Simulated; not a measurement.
## Polymorphs of TlSnH3

Level of theory: DFT PBE, scalar-relativistic, plane waves, PAW. All cells share a 420 eV cutoff and Γ-centred k meshes spaced at most about 0.3 Å⁻¹ (about 0.25 or finer for metals, 2π included). No spin polarisation.

Energies over the elements count from the elements' standard structures at the same level (H₂ as a molecule), with no fitted energy shifts. The references include grey tin.

All energies are static (0 K, no zero-point motion). Only the structures computed here compete, so a lower one can exist. These runs have no spin–orbit coupling, which can matter for Tl. With hydrogen, zero-point motion can shift formation energies by some tens of meV/atom.

Invented guesses were relaxed alike, and ends that match in structure were merged. ΔE counts from the first row. Coordination counts H atoms around Sn and Tl (those within 1.25 times the shortest such distance or 1.15 times the sum of covalent radii; the shortest distance is added where it is long for a bond; a slash parts the counts of unlike sites). The ends were matched against large subsets of the Crystallography Open Database and the Materials Project, so a missing match doesn't prove that a structure is unreported.

```tsv
#	reached from	type and space group	atoms	Å³/atom	coordination	ΔE (meV/atom)	gap on mesh (eV)	in databases
1	random cell	P4/mmm (No. 123)	10	16.0	Tl 1, Sn 1	0	0.00	no match
2	random cell	F-43m (No. 216)	10	16.4	Tl 6/12 from 3.1 Å, Sn 6/12 from 3.1 Å	184	0.00	no match
3	Ca3BiN type (Pm-3m)	cubic perovskite, Pm-3m (No. 221)	5	15.0	Tl 6, Sn 12 from 3.0 Å	405	0.00	no match
```

The lowest: Space group P4/mmm (No. 123), tetragonal, a = 4.665 Å, c = 7.373 Å. Around Tl lies 1 H at 2.03 Å; Sn has 1 H at 2.14 Å; H on a site of symmetry m2m has 1 H at 0.76 Å, 1 H at 1.95 Å and 2 H at 2.36 Å; around H on a site of symmetry 4/mmm lie 2 Tl at 2.03 Å and 8 H at 2.36 Å; around H on a second site of symmetry 4/mmm lie 4 H at 1.95 Å and 2 Sn at 2.14 Å. Its energy over the elements is +0.33 eV/atom. It can't be a ground state, since the elements alone are lower. An observed structure of this formula, if there is one, may be missing.

```
CELL_PARAMETERS angstrom
4.66479 0.00000 0.00000
0.00000 4.66479 0.00000
0.00000 0.00000 7.37345
ATOMIC_POSITIONS crystal
Tl 0.50000 0.50000 0.77471
Tl 0.50000 0.50000 0.22529
Sn 0.00000 0.00000 0.20928
Sn 0.00000 0.00000 0.79072
H 0.41892 0.00000 0.50000
H 0.58108 0.00000 0.50000
H 0.00000 0.41892 0.50000
H 0.00000 0.58108 0.50000
H 0.50000 0.50000 0.50000
H 0.00000 0.00000 0.50000
```

The second: Space group F-43m (No. 216), cubic, a = 8.691 Å. Around Tl on its first site lie 12 H at 3.08 Å (long contacts); Tl on its second site is surrounded by 6 H at 2.43 Å; Sn on its first site has 6 H at 1.92 Å; H has 1 Sn at 1.92 Å, 1 Tl at 2.43 Å, 4 H at 2.71 Å, 2 Sn at 3.08 Å and 2 Tl at 3.08 Å; 1 more site not described. Counting H atoms around Sn and Tl, the first has Tl 1, Sn 1 and the second has Tl 6/12 from 3.1 Å, Sn 6/12 from 3.1 Å. The first holds H–H pairs as short as in free H₂ molecules (shortest 0.76 Å); in the second the shortest H–H distance is 2.71 Å. Cells relaxed within their symmetry can be saddle points.

```
Tl Sn H
1.0
     0.00000    4.34544    4.34544
     4.34544    0.00000    4.34544
     4.34544    4.34544    0.00000
Tl Sn H
2 2 6
Cartesian
  0.0000 0.0000 0.0000
  2.1727 2.1727 2.1727
  6.5182 6.5182 6.5182
  4.3454 4.3454 4.3454
  8.4354 6.5182 6.5182
  4.6009 6.5182 6.5182
  6.5182 4.6009 6.5182
  6.5182 8.4354 6.5182
  6.5182 6.5182 4.6009
  6.5182 6.5182 8.4354
```

Some types were kept out of the candidates beforehand, so the set may lack a known form.
